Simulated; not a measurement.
AuCu3-type GdNi₃

Computed with an electronic-structure code (plane waves, PAW, 420 eV cutoff): PBE, scalar-relativistic, collinear spin, Γ-centred 8×8×8 mesh, 0.05 eV Gaussian smearing; PAW files: the program's generated set soft_2.

```xyz
4
Lattice="3.8775 0.0000 0.0000 0.0000 3.8775 0.0000 0.0000 0.0000 3.8775" Properties=species:S:1:pos:R:3 pbc="T T T"
Gd    0.0000    0.0000    0.0000
Ni    0.0000    1.9388    1.9388
Ni    1.9388    1.9388    0.0000
Ni    1.9388    0.0000    1.9388
```

This is a trial structure; measured cells of the compound in the Crystallography Open Database are in space group R-3m.

Magnetic state: ferromagnetic, site spin moments Gd 6.87; Ni 0.13 μB.

Path: Γ–X–M–Γ–R–X | R–M, with Γ = (0.000, 0.000, 0.000), X = (0.000, 0.500, 0.000), M = (0.500, 0.500, 0.000), R = (0.500, 0.500, 0.500) in reciprocal vectors of the calculation's cell.

Is it a metal or an insulator, and if it has a gap, where are the band edges on this path?

A metal: bands cross the Fermi level.

Bands as a text map, energy in eV from the Fermi level (dashes), each leg drawn with the same width, + spin up, o spin down, # both:
```
  5.57 |     #+++o++++++++  +    +      ++ +     ++++
  5.14 |    o ++++        ##           o  ++     o   
  4.71 |  oo++   +o        +           + o       +   
  4.29 | o +      +o     o+ o oo  o             o    
  3.86 |o##         o   o+  #o+   +   o  +      +    
  3.43 |++ o       + ooooooo++o+o     + o      o oooo
  3.00 |oo#oo      o#+ ++ #+#o  +o ooo o+   ooo#o    
  2.57 |+##++oooooo ++++##+oo+#o  o#o#ooooooooo++++++
  2.14 |o#ooo#######ooooo#oo#o#oo##############oooooo
  1.71 |oo#o  +++####o o#oo#ooo##oo#######++###ooo   
  1.29 |  o        ++#####+#   # ++  +         #++###
  0.86 |   #                      o   o        +     
  0.43 |                  #     # +   +         o    
  0.00 |##########o------#o###########o#oo####oo+o---
 -0.43 |#############oo########## o+o+#+####o#+####oo
 -0.86 |   o###############o   o####oo######oo#######
 -1.29 |####o+#ooo########################oo#########
 -1.71 |    +############+       ##+++######++++#####
 -2.14 |    o##############    o###o oo#####  oo#####
 -2.57 |##### o###  #+ #########o  +#++ #+####++  #  
 -3.00 |++++##+++++#+++++##++++#+##++++#++++++++##+++
 -3.43 |oo##++#+++#+####+++#ooo++++o o####++  o######
 -3.86 |++    +oo###++++o   +++   ####++##oo####+++++
 -4.29 |       ++       +        #        ++         
 -4.71 |      #          o                           
 -5.14 |     o           +      #                    
 -5.57 |    o+            #                          
 -6.00 |   o+              o   #                     
        Γ      X      M      Γ      R      XR       M
```

It ran for 37 s on 2 threads of Arm Neoverse V2, with other jobs on the host, peak memory 0.6 GiB.

Without a U the 4f levels of Gd lie too near the Fermi level, so their share of the states there, and what hangs on it, is overstated. For elements this heavy, spin–orbit coupling would shift levels and gaps; it isn't included here. The run wasn't fully tested for a lower electronic state. Site moments are of spin, integrated over atomic spheres.
